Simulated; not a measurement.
# LaSi (FeB type): how the settings move a single-point run

How sensitive is a single-point run of LaSi (FeB type) to its settings? A reference run comes first, then four runs with altered input.

Method: reference: DFT PBE, scalar-relativistic, plane waves, PAW.

2 further runs of the same task are left out: 2 that didn't finish.

### 1 The structure to begin with

Symmetry: Pnma, No. 62, orthorhombic system. The conventional cell has a = 8.454 Å, b = 4.011 Å, c = 6.059 Å, α = 90.00°, β = 90.00°, γ = 90.00°. La (site symmetry m) is surrounded by 7 Si at 3.15 to 3.30 Å. Around Si (site symmetry m) lie 2 Si at 2.52 Å and 7 La at 3.15 to 3.30 Å.

As a file:

```cif
data_structure
_symmetry_space_group_name_H-M 'Pnma'
_symmetry_Int_Tables_number 62
_cell_length_a 8.4542
_cell_length_b 4.0107
_cell_length_c 6.0593
_cell_angle_alpha 90.000
_cell_angle_beta 90.000
_cell_angle_gamma 90.000
_cell_volume 205.45
loop_
_atom_site_label
_atom_site_type_symbol
_atom_site_symmetry_multiplicity
_atom_site_Wyckoff_symbol
_atom_site_fract_x
_atom_site_fract_y
_atom_site_fract_z
_atom_site_occupancy
La1 La 4 c 0.82012 0.25000 0.11375 1
Si1 Si 4 c 0.96674 0.25000 0.61660 1
```

### 2 The reference run

input.yaml

```yaml
crystal:
  lattice:
    - [8.4541976744, 0.0, 0.0]
    - [0.0, 4.0106926519, 0.0]
    - [0.0, 0.0, 6.0592952057]
  atoms:
    - { symbol: La, position: [0.8201191987, 0.25, 0.1137525727] }
    - { symbol: La, position: [0.3201191987, 0.25, 0.3862474273] }
    - { symbol: La, position: [0.1798808013, 0.75, 0.8862474273] }
    - { symbol: La, position: [0.6798808013, 0.75, 0.6137525727] }
    - { symbol: Si, position: [-0.0332610645, 0.25, 0.6165985161] }
    - { symbol: Si, position: [0.4667389355, 0.25, 0.8834014839] }
    - { symbol: Si, position: [1.0332610645, 0.75, 0.3834014839] }
    - { symbol: Si, position: [0.5332610645, 0.75, 0.1165985161] }
basis:
  ecutwfc: 420
  ecutrho_ratio: 4
kpoints:
  mp_grid: { grid: [4, 8, 6] }
  band_path:
    path:
      - [[0.0, 0.0, 0.0], [0.5, 0.0, 0.0], [0.5, 0.5, 0.0], [0.0, 0.5, 0.0], [0.0, 0.0, 0.0], [0.0, 0.0, 0.5], [0.5, 0.0, 0.5], [0.5, 0.5, 0.5], [0.0, 0.5, 0.5], [0.0, 0.0, 0.5]]
      - [[0.5, 0.0, 0.0], [0.5, 0.0, 0.5]]
      - [[0.0, 0.5, 0.0], [0.0, 0.5, 0.5]]
      - [[0.5, 0.5, 0.0], [0.5, 0.5, 0.5]]
    npoints: 14
hamiltonian:
  xc: pbe
scf:
  occupations: { method: gaussian, width: 0.05 }
  n_extra_bands: 31
output:
  forces: true
  stress: true
  eigenvalues: true
  populations: true
  hubbard: { sites: [{ species: La, l: f }] }
  dos: { projected: true, de: 0.02, nscf_kmesh: { grid: [6, 12, 9] } }
  bader: true
  write_density: true
  write_potential: true
  elf: true
  volumetric_format: npy
```

Started as:

```sh
> dft run input.yaml --threads 4 --pin off --max-ram 8192MiB --backend cpu --events-out ev --progress --plain --runs-dir out
```

### 3 Changed: mixing.algorithm msr1, mixing.beta 0.05, accuracy low

input.yaml

```yaml
crystal:
  lattice:
    - [8.4541976744, 0.0, 0.0]
    - [0.0, 4.0106926519, 0.0]
    - [0.0, 0.0, 6.0592952057]
  atoms:
    - { symbol: La, position: [0.8201191987, 0.25, 0.1137525727] }
    - { symbol: La, position: [0.3201191987, 0.25, 0.3862474273] }
    - { symbol: La, position: [0.1798808013, 0.75, 0.8862474273] }
    - { symbol: La, position: [0.6798808013, 0.75, 0.6137525727] }
    - { symbol: Si, position: [-0.0332610645, 0.25, 0.6165985161] }
    - { symbol: Si, position: [0.4667389355, 0.25, 0.8834014839] }
    - { symbol: Si, position: [1.0332610645, 0.75, 0.3834014839] }
    - { symbol: Si, position: [0.5332610645, 0.75, 0.1165985161] }
basis:
  ecutwfc: 420
  ecutrho_ratio: 4
kpoints:
  mp_grid: { grid: [4, 8, 6] }
hamiltonian:
  xc: pbe
scf:
  occupations: { method: gaussian, width: 0.05 }
  mixing: { algorithm: msr1, beta: 0.05 }
output:
  forces: true
  stress: true
  write_density: true
  write_potential: true
  elf: true
  volumetric_format: npy
accuracy: low
```

### 4 Changing settings: mp_grid.grid [3, 6, 5], accuracy low

input.yaml

```yaml
crystal:
  lattice:
    - [8.4541976744, 0.0, 0.0]
    - [0.0, 4.0106926519, 0.0]
    - [0.0, 0.0, 6.0592952057]
  atoms:
    - { symbol: La, position: [0.8201191987, 0.25, 0.1137525727] }
    - { symbol: La, position: [0.3201191987, 0.25, 0.3862474273] }
    - { symbol: La, position: [0.1798808013, 0.75, 0.8862474273] }
    - { symbol: La, position: [0.6798808013, 0.75, 0.6137525727] }
    - { symbol: Si, position: [-0.0332610645, 0.25, 0.6165985161] }
    - { symbol: Si, position: [0.4667389355, 0.25, 0.8834014839] }
    - { symbol: Si, position: [1.0332610645, 0.75, 0.3834014839] }
    - { symbol: Si, position: [0.5332610645, 0.75, 0.1165985161] }
basis:
  ecutwfc: 420
  ecutrho_ratio: 4
kpoints:
  mp_grid: { grid: [3, 6, 5] }
hamiltonian:
  xc: pbe
scf:
  occupations: { method: gaussian, width: 0.05 }
output:
  forces: true
  stress: true
accuracy: low
```

### 5 Changed: chi_scale 0.1, lower_state_search standard

input.yaml

```yaml
crystal:
  lattice:
    - [8.4541976744, 0.0, 0.0]
    - [0.0, 4.0106926519, 0.0]
    - [0.0, 0.0, 6.0592952057]
  atoms:
    - { symbol: La, position: [0.8201191987, 0.25, 0.1137525727] }
    - { symbol: La, position: [0.3201191987, 0.25, 0.3862474273] }
    - { symbol: La, position: [0.1798808013, 0.75, 0.8862474273] }
    - { symbol: La, position: [0.6798808013, 0.75, 0.6137525727] }
    - { symbol: Si, position: [-0.0332610645, 0.25, 0.6165985161] }
    - { symbol: Si, position: [0.4667389355, 0.25, 0.8834014839] }
    - { symbol: Si, position: [1.0332610645, 0.75, 0.3834014839] }
    - { symbol: Si, position: [0.5332610645, 0.75, 0.1165985161] }
basis:
  ecutwfc: 420
  ecutrho_ratio: 4
kpoints:
  mp_grid: { grid: [4, 8, 6] }
hamiltonian:
  xc: pbe
scf:
  occupations: { method: gaussian, width: 0.05 }
  initial_density: { chi_scale: 0.1 }
  lower_state_search: standard
output:
  forces: true
  stress: true
```

### 6 Variant: mp_grid.grid [2, 4, 3], lower_state_search standard

input.yaml

```yaml
crystal:
  lattice:
    - [8.4541976744, 0.0, 0.0]
    - [0.0, 4.0106926519, 0.0]
    - [0.0, 0.0, 6.0592952057]
  atoms:
    - { symbol: La, position: [0.8201191987, 0.25, 0.1137525727] }
    - { symbol: La, position: [0.3201191987, 0.25, 0.3862474273] }
    - { symbol: La, position: [0.1798808013, 0.75, 0.8862474273] }
    - { symbol: La, position: [0.6798808013, 0.75, 0.6137525727] }
    - { symbol: Si, position: [-0.0332610645, 0.25, 0.6165985161] }
    - { symbol: Si, position: [0.4667389355, 0.25, 0.8834014839] }
    - { symbol: Si, position: [1.0332610645, 0.75, 0.3834014839] }
    - { symbol: Si, position: [0.5332610645, 0.75, 0.1165985161] }
basis:
  ecutwfc: 420
  ecutrho_ratio: 4
kpoints:
  mp_grid: { grid: [2, 4, 3] }
hamiltonian:
  xc: pbe
scf:
  occupations: { method: gaussian, width: 0.05 }
  lower_state_search: standard
output:
  forces: true
  stress: true
```

**Question.** What will these runs give? Wanted: for each run, ending; energy change; pressure; gap; force.

As calculated:

```
                                                     run     ending  energy change  pressure (GPa)  gap (eV)  force (eV/Å)  cycles   time
                                               reference  converged              0             0.0      0.00          0.00       6   68 s
1: mixing.algorithm msr1, mixing.beta 0.05, accuracy low  converged   0.0 meV/atom             0.0      0.00          0.00       9   13 s
                 2: mp_grid.grid [3, 6, 5], accuracy low  converged  -1.4 meV/atom            -0.1      0.00          0.05       6  3.5 s
           3: chi_scale 0.1, lower_state_search standard  converged   0.0 meV/atom             0.0      0.00          0.00       7   10 s
  4: mp_grid.grid [2, 4, 3], lower_state_search standard  converged  -4.7 meV/atom             0.1      0.00          0.11       6  1.9 s
```

Times don't compare one to one where runs were asked for different outputs or read a saved state (see the inputs); cycles may leave out searches for a lower state.

Residual by cycle in the longest SCF loop of each run; runs are numbered as in the table. The quantity is the density residual dr2, in eV.

```
cycle  reference    run 1    run 2    run 3   run 4
    1     0.0245   0.0251   0.0162    0.954  0.0138
    2    0.00814   0.0205  0.00502    0.358  0.0034
    3     3.8e-4  0.00931   3.1e-4  0.00769  1.2e-4
    4     3.7e-5  0.00396   3.9e-5   4.2e-4  1.8e-5
    5     1.2e-6   7.6e-4   1.0e-6   2.7e-5  7.4e-7
    6     5.5e-8   2.0e-4   4.0e-8   1.8e-6  2.1e-8
    7          -   1.7e-5        -   9.5e-8       -
    8          -   1.9e-7        -        -       -
    9          -   5.6e-9        -        -       -
```

**Reading.** Of the converged runs whose energies compare with the reference's, «mp_grid.grid [2, 4, 3], lower_state_search standard» moves the energy most (-4.7 meV/atom).

Run times: 5 timed runs behind this (inputs of 8 atoms) took 1.9 to 68 s of wall time each (median 10 s), on 4 threads of Arm Neoverse V1. For example: PBE single point, 68 s. The hosts were shared, and the program was a development build.
